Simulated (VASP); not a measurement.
Crystal: NbSiO4.

```
Nb Si O
1.0
     3.01603   -4.23147   -0.04560
     2.82105    4.09613    0.10483
     0.06186    0.10904    6.02860
Nb Si O
2 2 8
Cartesian
  2.8210 4.0411 0.1610
  3.0812 -3.9933 2.9889
  2.9439 -1.2723 1.3741
  2.7976 1.5679 4.8741
  3.0167 -2.1214 2.8513
  3.1025 -2.3015 0.3289
  1.5609 -0.1252 1.3407
  4.4613 -0.3245 1.4920
  2.8382 2.0233 3.1884
  2.8959 2.3529 5.8311
  1.6510 0.3628 4.4564
  4.3119 0.2971 4.4912
```

The cell was built by a generator and needn't be a form met in nature.

| Property | Result |
| --- | --- |
| Program | VASP 6.6.1 |
| Task | relaxation of cell and atoms |
| Functional | PBE |
| Potentials or basis | VASP PAW PBE potentials, release 64 (Nb_sv, Si, O) |
| Cutoff | 520 eV |
| k mesh | 5 × 5 × 4 |
| Occupations | gaussian, width 0.15 eV |
| Spin | no spin polarisation |

At the start: pressure 13.2 GPa; volume 12.20 Å³/atom.

Where does the relaxation end?

Over 89 steps the energy falls by 793.2 meV/atom and the volume is 11.91 Å³/atom (-2.3 %); space group Amm2 (No. 38, to 0.05 Å).

The path:
```
step  energy change (eV)  largest force (eV/Å)  pressure (GPa)  volume (Å³)
   1              0.0000               42.6088           13.21       146.38
   4              2.5701               16.1808            7.81       161.68
   7              4.7976                7.8146          -14.09       181.17
  10             -1.5544                5.3159           -7.91       162.88
  13             -4.4191                3.5466           -2.77       153.34
  16             -4.0229               11.8331            2.40       147.85
  19             -5.2532                1.7271            0.20       148.79
  22             -5.8807                1.0776           -1.57       148.33
  25             -6.0226                1.1292            1.09       146.08
  28             -6.2265                0.7476           -0.07       146.17
  31             -6.3876                1.0605            0.17       146.57
  34             -6.5588                0.7772           -0.46       146.20
  37             -6.6713                0.8218            1.54       145.43
  40             -6.7975                0.7101           -0.91       146.91
  43             -6.8376                1.6513            4.59       144.91
  46             -7.1144                1.6742            2.51       145.81
  49             -7.1385                1.4920            2.43       146.09
  52             -7.3962                1.2141           -0.86       148.16
  55             -7.5877                1.4767            1.50       146.98
  58             -7.9647                1.8308           -1.58       147.89
  61             -8.1988                1.7828           -1.77       147.33
  64             -8.7446                2.4904            2.53       144.27
  67             -9.2158                0.7164           -0.22       144.99
  70             -9.4136                0.6863           -0.10       144.56
  73             -9.4740                0.3598            0.00       143.91
  76             -9.4960                0.3201           -0.26       143.67
  79             -9.5129                0.1196            0.01       143.23
  82             -9.5165                0.0986            0.01       143.14
  85             -9.5176                0.0381            0.00       143.04
  88             -9.5179                0.0425           -0.02       142.98
  89             -9.5181                0.0255           -0.03       142.94
```

Final structure:
```
CELL_PARAMETERS angstrom
2.86543 -4.12694 -0.01317
2.85874 4.13484 0.01331
-0.00166 -0.01819 6.04492
ATOMIC_POSITIONS crystal
Nb 0.99378 0.01061 0.98003
Nb 0.99323 0.01016 0.51587
Si 0.63978 0.36442 0.24787
Si 0.34335 0.66007 0.74795
O 0.76118 0.24180 0.46250
O 0.76250 0.24310 0.03328
O 0.28445 0.23109 0.24764
O 0.77249 0.71972 0.24817
O 0.22919 0.77440 0.53065
O 0.22948 0.77465 0.96528
O 0.23222 0.30890 0.74779
O 0.69489 0.77179 0.74824
```

Time and hardware: the PBE cell relaxation behind this (12 atoms in its input) took 71 min of wall time on 4 MPI ranks of Intel Xeon Platinum 8488C (Sapphire Rapids). Launch command: `mpirun -np 4 vasp_std > vasp.out`. The host was shared with other jobs.
